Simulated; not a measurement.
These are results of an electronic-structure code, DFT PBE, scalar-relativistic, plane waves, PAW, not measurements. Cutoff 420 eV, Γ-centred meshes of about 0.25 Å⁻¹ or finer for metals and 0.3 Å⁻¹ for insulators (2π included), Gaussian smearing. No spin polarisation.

Structures of NaCa₄Lu₃, relaxed with PBE:

A.

```cif
data_structure
_symmetry_space_group_name_H-M 'P4/mmm'
_symmetry_Int_Tables_number 123
_cell_length_a 3.6069
_cell_length_b 3.6069
_cell_length_c 22.0025
_cell_angle_alpha 90.000
_cell_angle_beta 90.000
_cell_angle_gamma 90.000
_cell_volume 286.24
loop_
_atom_site_label
_atom_site_type_symbol
_atom_site_symmetry_multiplicity
_atom_site_Wyckoff_symbol
_atom_site_fract_x
_atom_site_fract_y
_atom_site_fract_z
_atom_site_occupancy
Na1 Na 1 c 0.50000 0.50000 0.00000 1
Ca1 Ca 2 g 0.00000 0.00000 0.86590 1
Ca2 Ca 2 g 0.00000 0.00000 0.37727 1
Lu1 Lu 2 h 0.50000 0.50000 0.25417 1
Lu2 Lu 1 d 0.50000 0.50000 0.50000 1
```

B.

```cif
data_structure
_symmetry_space_group_name_H-M 'R-3m:H'
_symmetry_Int_Tables_number 166
_cell_length_a 7.3571
_cell_length_b 7.3571
_cell_length_c 18.2471
_cell_angle_alpha 90.000
_cell_angle_beta 90.000
_cell_angle_gamma 120.000
_cell_volume 855.35
loop_
_atom_site_label
_atom_site_type_symbol
_atom_site_symmetry_multiplicity
_atom_site_Wyckoff_symbol
_atom_site_fract_x
_atom_site_fract_y
_atom_site_fract_z
_atom_site_occupancy
Na1 Na 3 a 0.00000 0.00000 0.00000 1
Ca1 Ca 9 d 0.16667 0.33333 0.83333 1
Ca2 Ca 3 b 0.66667 0.33333 0.83333 1
Lu1 Lu 9 e 0.50000 0.00000 0.00000 1
```

With PBE the energies per atom relative to A are: B +61 meV.

Question: What do the differences become with r2SCAN (500 eV) at these PBE geometries?

Answer: The order stays A < B.

| cell | group | coarse PBE screen (meV/atom, to 10) | PBE, fine mesh (meV/atom) | r2SCAN at the PBE cell (meV/atom) | r2SCAN pressure (GPa) | gap PBE (eV) | gap r2SCAN (eV) |
| --- | --- | --- | --- | --- | --- | --- | --- |
| A | P4/mmm | 0 | 0 | 0 | 0.5 | 0.00 | 0.00 |
| B | R-3m | 50 | 61 | 62 | 0.3 | 0.00 | 0.00 |

Energies count from A, gaps are read on the mesh, and pressure is positive in compression.

Even the lowest cell shown lies +0.17 eV/atom against the elements' standard structures at this level. A magnetic state wasn't ruled out in cells without spin, among them P4/mmm, R-3m. With atoms moved at random, A came back. B had no clear such test and can be a saddle point.

Wall time of the runs, where recorded: r2SCAN single point (2 runs, 8 atoms), 84 to 89 s each on one thread; PBE phonon run, 9.6 min on 3 threads; PBE cell relaxation (2 runs, 8 atoms), 3.6 to 18 min each on one thread. They ran on Arm Neoverse V2. Launch command of the longest: `dft run input.yaml --threads 1 --pin off --max-ram 2560MiB --backend cpu --events-out ev --progress --plain --runs-dir out`. Each time covers all that its run computed. The hosts were shared, so the times are rough. The program was a development build.
